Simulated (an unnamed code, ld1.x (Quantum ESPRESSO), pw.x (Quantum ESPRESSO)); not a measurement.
# phosphorus (P): does the TM potential hold in the solid?

```
Element                 : phosphorus
Generator               : ld1.x (Quantum ESPRESSO) 7.5
Type                    : norm-conserving Troullier–Martins (Kleinman–Bylander form)
Functional              : PBE
Relativity              : scalar-relativistic
Frozen core             : [Ne]
Valence charge          : 5
Reference configuration : 3s2 3p3
Partial waves           : 3p (bound): rc 1.70 bohr; 3s (bound): rc 1.55 bohr
Local potential         : the s channel
Core correction         : none
```

Atomic tests: cutoffs needed: 21 Ry and 50 Ry (the cutoffs (Ry, on a coarse ladder) from which the occupation-weighted sum of valence levels, in a spherical-Bessel basis at the reference potential, stays within 10 and 1 mRy of its value at 400 Ry); ghost test: no extra level below or beside the all-electron valence levels (p, s, d, f tested) (spherical-Bessel basis up to 400 Ry, 20 bohr box); largest excitation error: +212 meV (all-electron minus pseudo) for 3s1 3p0, out of 7 test configurations.

Crystal test: sc P in pw.x 7.5, no spin, 13³ k-points, Fermi–Dirac smearing 0.01 Ry, cutoffs 60/240 Ry. The reference is all-electron LAPW (unnamed code) with the same functional, mesh and smearing; V0 and B0 come from Birch–Murnaghan fits to the pressures at five volumes. Errors are pseudo minus all-electron; Δ is the rms difference of the E(V) curves that follow from these fits, minima aligned, over ±6 % about the mean V0. Mesh and smearing are coarse, so the numbers serve the comparison and aren't converged zero-temperature values; the lattice is a test structure that the element need not adopt.

| V (Å³/atom) | P all-electron (GPa) | P pseudo (GPa) |
| --- | --- | --- |
| 13.890 | 7.01 | 23.76 |
| 14.255 | 3.42 | 18.80 |
| 14.621 | 0.27 | 14.57 |
| 14.987 | -2.41 | 11.01 |
| 15.352 | -4.62 | 7.96 |

All-electron: a0 = 2.447 Å (V0 = 14.66 Å³/atom), B0 = 113.3 GPa.

Pseudopotential: mean pressure error (GPa): +14.49. The pressure does not cross zero within the volumes sampled, so no fit is given. This is a poor potential for the solid.

Q: At the middle volume, how do free energy and pressure move when the wave cutoff is lowered (ecutrho kept at four times it)?

A:

```json
{"cutoff (Ry)": "27", "shift of F (meV/atom)": "+108.7", "shift of P (GPa)": "-0.92"}
{"cutoff (Ry)": "36", "shift of F (meV/atom)": "+51.7", "shift of P (GPa)": "-1.69"}
{"cutoff (Ry)": "48", "shift of F (meV/atom)": "+5.7", "shift of P (GPa)": "-0.52"}
```

The run at the middle volume (84 k-points, 6 iterations) took about 4.9 s on one core of a shared host (Neoverse-V1, 32 threads, 247 GiB, load 18).
